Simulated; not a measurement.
# CuO, blende type: one geometry, two states

Aim: solve CuO, blende type (a known structure type filled with other elements, at an estimated volume) from each of its saved states, at one geometry and mesh, and see which is lowest and how they differ.

Program: an electronic-structure code. Level of theory: DFT, r2SCAN, plane waves, PAW. These are calculated values, not measurements.

## 1. The cell

The structure is cubic, space group F-43m (No. 216). The conventional cell has a = 4.543 Å, b = 4.543 Å, c = 4.543 Å, α = 90.00°, β = 90.00°, γ = 90.00°. Cu (site symmetry -43m) is surrounded by 4 O at 1.97 Å. Around O (site symmetry -43m) lie 4 Cu at 1.97 Å.

Structure file:

```
Cu O
1.0
     2.27138    2.27138    0.00000
    -2.27138    2.27138    0.00000
     0.00000    0.00000    4.54277
Cu O
2 2
Direct
  0.00000 0.00000 0.00000
  0.50000 0.50000 0.50000
  0.50000 0.00000 0.25000
  0.00000 0.50000 0.75000
```

The states: A, no atom with a moment over 0.3 μB (no spin polarisation); B, Cu1 down, Cu2 down, O3 down, O4 down (collinear spin). Each run reads its own saved solution as saved_state.

## 2. Run from state A

Contents of input.yaml:

```yaml
crystal:
  lattice:
    - [2.27138351, 2.27138351, 0.0]
    - [-2.27138351, 2.27138351, 0.0]
    - [0.0, 0.0, 4.54276701]
  atoms:
    - { symbol: Cu, position: [0.0, 0.0, 0.0] }
    - { symbol: Cu, position: [0.5, 0.5, 0.5] }
    - { symbol: O, position: [0.5, 0.0, 0.25] }
    - { symbol: O, position: [0.0, 0.5, 0.75] }
kpoints:
  mp_grid: { grid: [7, 7, 5], shift: [0, 0, 0] }
magnetization:
  spin_polarized: false
scf:
  occupations: { method: gaussian, width: 0.0198 }
  lower_state_search: "off"
  max_iter: 200
hamiltonian:
  pseudopotentials: { kind: paw }
  xc: r2scan
basis:
  ecutwfc: 500
  fft_grid_basis: typed
output:
  forces: true
  stress: true
  eigenvalues: true
  bader: true
  populations: true
  elf: true
  write_potential: true
  volumetric_format: npy
  dos:
    e_range: [-12, 8]
    de: 0.05
    projected: { site_lists: { Cu: [Cu], O: [O] } }
checkpoint:
  read: saved_state
```

Standard output (excerpt; [...] marks lines left out):

```text
Warning: RAYON_NUM_THREADS=1 ignored (pool sized by the plan → 1); use --threads N
[...]
Pseudopotentials: kind: paw
Pseudopotential: Cu, paw, valence charge 19, recommended cutoff 500 eV (meta_gga), Cu.paw
Pseudopotential: O, paw, valence charge 6, recommended cutoff 500 eV (meta_gga), O.paw
Functional definition: r2SCAN
[...]
Crystal: 4 atoms, lattice volume = 46.874 Å³
Basis set: ecut = 500 eV, 1197 PW (Γ), exchange–correlation on 96×96×144 points (64 copies of the dense FFT grid, shifted against one another)
Bands: 30, of which v1, the nominal top of the filled ones, is band 25 counted from 1 (24 counted from 0)
Symmetry: 16 space group operations
Space group: F-43m (ITA 216), of the structure as read, at distance tolerance 3.6e-5 Å
k-points: 30 of 245 (time reversal used)
[...]
SCF iter   1: F=-14396.477724 eV  HF=-14396.466382 eV  |F-HF|=1.13e-2  |Δ(HF+E_count)|=         —  Δρ=1.59e-3  dr2=4.72e-4  dr2_τ=1.97e-3  ethr=1.06e-6  ⟨swp⟩=3.6  Hψ=5843  notcnv=0
[...]
SCF iter   7: F=-14396.478133 eV  HF=-14396.478133 eV  |F-HF|=7.53e-10  |Δ(HF+E_count)|=   3.05e-8  Δρ=3.31e-6  dr2=2.29e-9  dr2_τ=1.68e-10  ethr=2.00e-10  ⟨swp⟩=7.2  Hψ=5074  notcnv=0
[...]
SCF converged after 7 iterations
Free energy (F): -14396.478133 eV
[...]
E sigma→0 (E₀):  -14396.477696 eV
Entropy (-TS):   -0.000873 eV (-0.218 meV/atom)
Fermi energy:    9.189257 eV
[...]
--- Forces (eV/Å), atoms counted from 1 ---
  atom   1  Cu    -0.00000000     0.00000000     0.00000000
  atom   2  Cu    -0.00000000     0.00000000     0.00000000
  atom   3  O      0.00000000    -0.00000000    -0.00000000
  atom   4  O      0.00000000     0.00000000     0.00000000
[...]
--- Stress (GPa, compression-positive) ---
       -7.507210      -0.000000       0.000000
       -0.000000      -7.507210       0.000000
       -0.000000       0.000000      -7.290039
  P = ⅓ Tr σ = -7.4348 GPa (-74.348 kbar)
--- Band table (eV; the first three rows and the last of 30) ---
[...]
--- Löwdin populations: 4 sites ---
  site symbol       q [e]
     0     Cu     17.8754
     1     Cu     17.8754
     2      O      6.9764
     3      O      6.9764
  spilling = 0.005925 (of n_electrons = 50.000000)
--- Bader charges: 4 sites ---
  site symbol  charge [e]  shift [e]
     0     Cu      1.0738     0.0060
     1     Cu      1.0738     0.0060
     2      O     -1.0738     0.0060
     3      O     -1.0738     0.0060
  estimated error of the sums over rays = 2.3e-4 e
```

Run time: 37 s. Hardware: 1 thread of an Arm CPU, shared host; peak memory 0.39 GiB.

## 3. State A: levels and charges

Counts of states in windows (eV from the Fermi level; tetrahedra), total and projected:

```
from    to  total  Cu d   O p
-7.0  -6.0   0.07  0.02  0.04
-6.0  -5.0   4.05  0.81  2.76
-5.0  -4.0   7.91  2.63  5.07
-4.0  -3.0   0.00  0.00  0.00
-3.0  -2.0   3.89  3.79  0.06
-2.0  -1.0   7.96  7.33  0.44
-1.0   0.0   5.90  3.93  1.75
 0.0   1.0   2.25  1.25  0.94
 1.0   2.0   0.01  0.00  0.00
 2.0   3.0   0.10  0.00  0.02
 3.0   4.0   0.24  0.00  0.04
 4.0   5.0   0.39  0.00  0.07
```

Gathered by element (positive charge: electrons given up): Löwdin charges also hold the electrons that the projection spills.

```
element  atoms  Bader charge (e)  Bader volume (Å³)  Löwdin charge (e)
     Cu      2             +1.07               11.1              +1.12
      O      2             -1.07               12.4              -0.98
```

Löwdin charges rest on a small set of atomic orbitals that misses 0.6 % of the electrons, so they need not add up to the cell's charge and can differ from Bader's even in sign.

## 4. State B: the run

input.yaml: that of step 2 with these lines changed.

```diff
@@ -6,4 +6,4 @@
   atoms:
-    - { symbol: Cu, position: [0.0, 0.0, 0.0] }
-    - { symbol: Cu, position: [0.5, 0.5, 0.5] }
+    - { symbol: Cu, position: [0.0, 0.0, 0.0], spin: 1.0 }
+    - { symbol: Cu, position: [0.5, 0.5, 0.5], spin: -1.0 }
     - { symbol: O, position: [0.5, 0.0, 0.25] }
@@ -12,4 +12,15 @@
   mp_grid: { grid: [7, 7, 5], shift: [0, 0, 0] }
+  band_path:
+    path:
+      - [0.0, 0.0, 0.0]
+      - [0.5, -0.5, 0.0]
+      - [0.375, -0.625, 0.25]
+      - [0.0, -0.75, 0.0]
+      - [0.0, 0.0, 0.0]
+      - [0.0, -0.5, 0.5]
+      - [0.25, -0.75, 0.0]
+      - [0.5, -0.5, 0.0]
+    npoints: 8
 magnetization:
-  spin_polarized: false
+  spin_polarized: true
 scf:
```

Standard output (excerpt; [...] marks lines left out):

```text
Warning: RAYON_NUM_THREADS=1 ignored (pool sized by the plan → 1); use --threads N
[...]
[... 4 set-up lines as earlier in the session ...]
[...]
Crystal: 4 atoms, lattice volume = 46.874 Å³
Basis set: ecut = 500 eV, 1197 PW (Γ), exchange–correlation on 96×96×144 points (64 copies of the dense FFT grid, shifted against one another)
Bands: 32, of which v1, the nominal top of the filled ones, is band 25 counted from 1 (24 counted from 0)
Symmetry: 8 space group operations
Space group: P-4m2 (ITA 115), of the structure as read, at distance tolerance 3.6e-5 Å
Magnetic group: BNS 115.290 (UNI 950), of the structure as read, at distance tolerance 3.6e-5 Å
k-points: 30 of 245 (time reversal used)
[...]
Starting moments: Σ|m| = 2 μB on 2 of 4 sites; this step starts from the density that it was given
[...]
WARN: the starting moments were not kept: 1 of 2 ended reversed and 1 kept their direction, counting a site from 0.1 of the cell's largest site moment. The largest reversed, site 0 (counted from 0, in the order of the report's site_moments_mub), started with +1.0 μB and closes at -6.2e-1 [...]
E sigma→0 (E₀):  -14396.554585 eV
Entropy (-TS):   -0.000943 eV (-0.236 meV/atom)
Fermi energy:    9.420349 eV
[...]
--- Forces (eV/Å), atoms counted from 1 ---
  atom   1  Cu    -0.00000000     0.00000000     0.00000000
  atom   2  Cu    -0.00000000     0.00000000     0.00000000
  atom   3  O      0.00000000     0.00000000     0.00003942
  atom   4  O      0.00000000     0.00000000    -0.00003942
[...]
--- Stress (GPa, compression-positive) ---
       -5.674945       0.000000       0.000000
        0.000000      -5.674945       0.000000
        0.000000       0.000000      -5.822406
  P = ⅓ Tr σ = -5.7241 GPa (-57.241 kbar)
--- Band table (eV; the first three rows and the last of 60) ---
[...]
--- Löwdin populations: 4 sites ---
  site symbol       q [e]    m [muB]
     0     Cu     17.8567    -0.5439
     1     Cu     17.8567    -0.5439
     2      O      6.9921    -0.4409
     3      O      6.9921    -0.4409
  spilling = 0.006047 (of n_electrons = 50.000000)
--- Bader charges: 4 sites ---
  site symbol  charge [e]  shift [e]    m [muB]
     0     Cu      1.0913     0.0059    -0.6156
     1     Cu      1.0913     0.0059    -0.6156
     2      O     -1.0913     0.0059    -0.3654
     3      O     -1.0913     0.0059    -0.3654
  estimated error of the sums over rays = 2.1e-4 e
```

It took 78 s on 1 thread of an Arm CPU, shared host; peak memory 0.46 GiB.

## 5. What state B looks like

States per cell by energy window, from dos.tsv and pdos.tsv (tetrahedra; eV from the Fermi level):

```
from    to  total    up  down  Cu d   O p
-7.0  -6.0   1.68  0.01  1.67  0.34  1.14
-6.0  -5.0   5.59  1.98  3.61  1.72  3.51
-5.0  -4.0   4.73  4.01  0.72  1.55  3.06
-4.0  -3.0   0.01  0.00  0.01  0.01  0.00
-3.0  -2.0   7.17  1.76  5.41  6.88  0.18
-2.0  -1.0   6.26  3.57  2.68  5.13  0.95
-1.0   0.0   4.57  2.68  1.89  2.97  1.42
 0.0   1.0   1.91  1.91  0.00  1.10  0.74
 1.0   2.0   0.10  0.08  0.01  0.04  0.04
 2.0   3.0   0.13  0.05  0.08  0.00  0.02
 3.0   4.0   0.28  0.12  0.16  0.00  0.05
 4.0   5.0   0.41  0.19  0.22  0.00  0.07
```

By element, from the tables in the log (a charge is positive for electrons lost): Löwdin charges also hold the electrons that the projection spills.

```
element  atoms  Bader charge (e)  Bader volume (Å³)  Löwdin charge (e)  Bader moment, size (μB)
     Cu      2             +1.09               11.0              +1.14                     0.62
      O      2             -1.09               12.4              -0.99                     0.37
```

Löwdin charges rest on a small set of atomic orbitals that misses 0.6 % of the electrons, so they need not add up to the cell's charge and can differ from Bader's even in sign.

The main site moments: Cu1 down, Cu2 down, O3 down, O4 down.

## 6. Comparison

```
state  free energy (meV/atom)  largest site moment (μB)  size of the net moment (μB/cell)  gap (eV)  pressure (GPa)  largest force (eV/Å)  SCF cycles
    A                    19.2                         –                                 –     metal            -7.4                  0.00           7
    B                     0.0                      0.62                              1.96     metal            -5.7                  0.00          15
```

State B lies lowest, 19.2 meV per atom under state A. At the same volume their pressures differ by 1.7 GPa, the state with the larger moments having the higher pressure, so it wants the larger volume. Not all runs allow spin: where it is off, the gap in energy is mostly the cost of forbidding moments, not two ends of one search.

Keep in mind: a 3d oxide or halide that comes out metallic without a U or exact exchange, which may be an insulator in nature.
